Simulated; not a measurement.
CdO (wurtzite) was relaxed with 5 functionals in a PAW code, cell and atoms free, the symmetry of the start kept (meshes: PBE 12×12×4, r2SCAN 12×12×4, PBEsol 12×12×4, LDA 12×12×4, HSE06 6×6×4). Note: simulated data, non-magnetic, for a generated structure that need not be the stable one.

The LDA result:
```xyz
4
Lattice="3.5839 0.0000 0.0000 -1.7920 3.1038 0.0000 0.0000 0.0000 5.5642" Properties=species:S:1:pos:R:3 pbc="T T T"
Cd    0.0000    2.0692   -0.0475
Cd    1.7920    1.0346    2.7346
O     0.0000    2.0692    2.1341
O     1.7920    1.0346    4.9162
```

Space group P6_3mc (No. 186), hexagonal; conventional cell a = 3.584 Å, c = 5.564 Å, 15.47 Å³ an atom. Around Cd lie 4 O at 2.15–2.18 Å; around O lie 4 Cd at 2.15–2.18 Å.

Q: What lattice does PBEsol give?

A: a = 3.624 Å, c = 5.657 Å; the volume differs by +4.0 % from LDA's. Cd has 4 O at 2.18–2.21 Å; O has 4 Cd at 2.18–2.21 Å.

Q: How does the cell change with PBE?

A: a = 3.670 Å, c = 5.797 Å; the volume differs by +9.2 % from LDA's. Cd has 4 O at 2.22–2.24 Å; O has 4 Cd at 2.22–2.24 Å.

Q: Held at the r2SCAN cell, what mean stress do LDA and PBE find, and does its sign point to their own minimum?

A: Yes. LDA -5.30 GPa, and its relaxed volume is -4.8 % from r2SCAN's; PBE +3.71 GPa, and its relaxed volume is +4.0 % from r2SCAN's. Compression counts positive, so a positive stress asks for a larger cell.

Wall times with 4 atoms in the input: LDA single point, 11 s; PBE band structure, 18 s; PBEsol relaxation, 49 s; LDA relaxation, 65 s; PBE relaxation, 90 s; r2SCAN relaxation, 1.8 min; HSE06 relaxation, 9.2 min. They ran on 2 threads of Arm Neoverse N1. Each time covers all that its run computed. The hosts were shared, and the program was a development build.
